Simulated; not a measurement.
## SiBi2Te5: start and end of a relaxation

The cell of SiBi2Te5 is invented: random cell by space group and Wyckoff sites (P4mm, No. 99). The dimensions are guesses.

POSCAR.start

```
Si Bi Te
1.0
     7.14549    0.00000    0.00000
     0.00000    7.14549    0.00000
     0.00000    0.00000    5.73213
Si Bi Te
1 2 5
Direct
  0.00000 0.00000 0.98457
  0.50000 0.00000 0.84793
  0.00000 0.50000 0.84793
  0.21940 0.21940 0.22392
  0.78060 0.78060 0.22392
  0.78060 0.21940 0.22392
  0.21940 0.78060 0.22392
  0.00000 0.00000 0.50419
```

The calculation used DFT PBE, scalar-relativistic, plane waves, PAW. Cutoff 420 eV, Gaussian smearing, Γ-centred meshes. Cell and atoms relax first on a coarse mesh, the cell is then made exact in the group found at 0.06 to 0.08 Å, and last on a converged mesh; the steps can't lower the symmetry of their start. No spin polarisation.

POSCAR.end

```
Si Bi Te
1.0
     7.36419    0.00000    0.00000
     0.00000    7.36419    0.00000
     0.00000    0.00000    6.94485
Si Bi Te
1 2 5
Cartesian
  0.0000 0.0000 0.2284
  3.6821 0.0000 6.2974
  0.0000 3.6821 6.2974
  1.8365 1.8365 0.9665
  5.5277 5.5277 0.9665
  5.5277 1.8365 0.9665
  1.8365 5.5277 0.9665
  0.0000 0.0000 4.7031
```

The symmetry stays P4mm (No. 99). The volume per atom grows by 28.7 %, from 36.6 to 47.1 Å³. The shortest distance goes from 2.61 Å (Si–Te) to 2.47 Å (Si–Te). The ratio c/a of the conventional cell changes by a factor of 1.18. The end is written in a standard setting, so origin, axes and order of atoms can differ from the start's.

```json
{
  "Volume per atom": "47.1 Å³",
  "Density": "4.8 g/cm³",
  "Formation energy": "+0.09 eV/atom",
  "Gap on the 4×4×6 mesh of the 8-atom cell": "0 eV (a metal)"
}
```

The zero of energy is the elements' standard structures at the same level; no fitted shifts are applied. The separate elements lie lower, so it is unstable against them.

The last run used Gaussian smearing of 0.10 eV. Weakly bound directions are ill-defined at this level, which has no dispersion term. Spin–orbit coupling, which can matter for Bi and Te, is left out. The zero gap may come from the functional, which often closes small gaps. The reference form of Te is held partly by dispersion forces, which this level lacks. A structure relaxed within its symmetry needn't be a true minimum. Another cell of the same search, in I4mm, lies 19 meV/atom lower, so this cell isn't the stable form at this level.

Timing: 4 of the runs behind this (PBE cell relaxation; inputs of 8 atoms) took 2.6 to 9.7 min of wall time each, on one thread of AMD EPYC 7R43 (Zen 3). Launch command: `dft run input.yaml --threads 1 --pin off --max-ram 2560MiB --backend cpu --events-out ev --progress --plain --runs-dir out`. The hosts were shared, and the program was a development build.
